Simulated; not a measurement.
Level of theory: DFT PBE, scalar-relativistic, plane waves, PAW. Each cell gets a short relaxation within its symmetry: 420 eV, a coarse mesh through Γ, smearing of 0.2 eV, at most 16 steps to 0.08 eV/Å and 0.8 GPa. No spin polarisation. Energies are free energies per atom, good to about 0.1 eV/atom between metallic cells, end volumes are rough, and groups of ends are read at 0.1 Å.

Two unrelaxed guesses for B5Ru3:

Cell 1.

```
CELL_PARAMETERS angstrom
2.90000 0.00000 0.00000
-1.45000 2.51147 0.00000
0.00000 0.00000 10.30000
ATOMIC_POSITIONS crystal
B 0.33333 0.66667 0.64800
B 0.66667 0.33333 0.71400
B 0.33333 0.66667 0.35200
B 0.66667 0.33333 0.28600
B 0.66667 0.33333 0.00000
Ru 0.33333 0.66667 0.13800
Ru 0.33333 0.66667 0.86200
Ru 0.66667 0.33333 0.50000
```

Cell 2.

```
CELL_PARAMETERS angstrom
3.12788 -3.33439 0.00000
3.12788 3.33439 0.00000
0.00000 0.00000 3.30256
ATOMIC_POSITIONS crystal
B 0.50000 0.50000 0.00000
B 0.00000 0.50000 0.00000
B 0.50000 0.00000 0.00000
B 0.20620 0.20620 0.50000
B 0.79380 0.79380 0.50000
Ru 0.00000 0.00000 0.00000
Ru 0.71376 0.28624 0.50000
Ru 0.28624 0.71376 0.50000
```

**Question.** Does the order of the two change on relaxation?

**Answer.** As given, cell 1 is lower by 0.80 eV/atom. Relaxed, cell 1 is lower by 0.64 eV/atom, so the order holds. Cell 1 goes from P-6m2 at 9.4 Å³/atom to P-6m2 at 9.3 Å³/atom and gains 0.02 eV/atom. Cell 2 goes from Cmmm at 8.6 Å³/atom to Cmmm at 9.1 Å³/atom and gains 0.19 eV/atom. The closest pair in cell 1 goes from B–B at 1.81 Å to B–B at 1.85 Å. The closest pair in cell 2 goes from B–Ru at 2.10 Å to B–Ru at 2.18 Å. At the end: counting B atoms around Ru (those within 1.25 times the shortest such distance or 1.15 times the sum of covalent radii; a slash parts the counts of unlike sites), cell 1 has Ru 7/8 and cell 2 has Ru 8/10. Cell 1 holds B–B nets (shortest 1.85 Å); in cell 2 the shortest B–B distance is 2.27 Å.

Timing: of two of the runs behind this (PBE cell relaxation; inputs of 8 atoms), the shorter took 25 s of wall time and the longer 27 s, on one thread of Arm Neoverse V2. Launch command: `dft run input.yaml --threads 1 --pin off --max-ram 2560MiB --backend cpu --events-out ev --progress --plain --runs-dir out`. The hosts were shared, so the times are rough. The program was a development build.
